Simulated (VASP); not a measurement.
Wanted: the native input for a VASP 6.6.1 run.

```
Task                   : single point
Functional             : LDA
Potentials or basis    : VASP PAW LDA potentials, release 64 (O, C, Cl, H)
Cutoff                 : 400 eV
k mesh                 : 1 × 1 × 1
Occupations            : gaussian, width 0.01 eV
Spin                   : no spin polarisation
Further INCAR settings : ALGO = Normal; EDIFF = 1e-06; NBANDS = 28; ISYM = 0
```

The structure of OC3ClH7 lies in POSCAR:

```
H7C3ClO                                 
1.0
   15.1893732381      0.0000000000      0.0000000000
    0.0000000000     15.6893732381      0.0000000000
    0.0000000000      0.0000000000     16.1893732381
  O               C               Cl              H             
     1     3     1     7
Selective dynamics
Direct
     0.5646973735000032    0.6235944533000009    0.5528893091999976   F   F   F
     0.5546889201059428    0.5520309513521071    0.4989911428645130   T   T   T
     0.4740696593488621    0.4980520897367299    0.5204663105589873   T   T   T
     0.4681827147223500    0.4192145129417857    0.4663769727618520   T   T   T
     0.3721814391908759    0.3565574911293110    0.4891907142427473   T   T   T
     0.5120936296865722    0.6587455212833198    0.5482471309599912   T   T   T
     0.6153691892058428    0.5144989022177571    0.5067049120024490   T   T   T
     0.5516403067209841    0.5728775359054341    0.4337011253708735   T   T   T
     0.4139607955162871    0.5366149399245521    0.5125369624175796   T   T   T
     0.4776527003228587    0.4796495727874601    0.5859709211798699   T   T   T
     0.4638912046324695    0.4357186460514103    0.4005996382724356   T   T   T
     0.5250459872258778    0.3771000384460817    0.4756496222789706   T   T   T
```

The input as run:

INCAR

```
SYSTEM = H7C3ClO
PREC = Accurate
ENCUT = 400
EDIFF = 1E-6
ISMEAR = 0
SIGMA = 0.01
LREAL = .False.
LASPH = .True.
NELM = 60
ALGO = Normal
ISIF = 2
LWAVE = .False.
LCHARG = .False.
NBANDS = 28
ISYM = 0
```

KPOINTS

```
Automatic mesh
0
Gamma
  1 1 1
  0 0 0
```

Potentials or basis: VASP PAW LDA potentials, release 64 (O, C, Cl, H).

Launch:

```sh
$ cat potpaw_LDA.64/O/POTCAR potpaw_LDA.64/C/POTCAR potpaw_LDA.64/Cl/POTCAR potpaw_LDA.64/H/POTCAR > POTCAR
$ mpirun -np 4 vasp_gam > vasp.out
```

Results of the run:

* Largest force: 0.737 eV/Å
* Gap between the frontier levels: 5.61 eV

It took 52 s on 4 MPI ranks on Intel(R) Xeon(R) 6975P-C (Granite Rapids), on a shared host, peak memory 0.53 GiB a rank.
